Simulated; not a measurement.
## Relaxing manganese (diamond)

Level of theory: DFT, LDA (PW92), plane waves (420 eV) with PAW, scalar-relativistic. (PAW data from PBE, frozen cores regenerated.)

k-point mesh 11×11×11, Fermi-Dirac smearing 0.05 eV, starting moments 3.00 ×2 μB. Cell and atoms relax.

Starting structure:

```
Mn
1.0
     0.00000    2.51257    2.51257
     2.51257    0.00000    2.51257
     2.51257    2.51257    0.00000
Mn
2
Cartesian
  0.6281 0.6281 0.6281
  4.3970 4.3970 4.3970
```

Task: What cell does the relaxation end in?

Result: Fd-3m with a = 4.829 Å; 14.08 Å³ per atom against 15.86 at the start (-11.2 %).

Task: How much energy does the relaxation gain?

Result: 99.9 meV per atom.

Task: Which magnetic state does it end in?

Result: non-magnetic.

The run behind this (2 atoms in its input) needed 14 s (wall time) on 2 threads of Arm Neoverse V1. The host was shared, so the time is rough. The program was a development build.
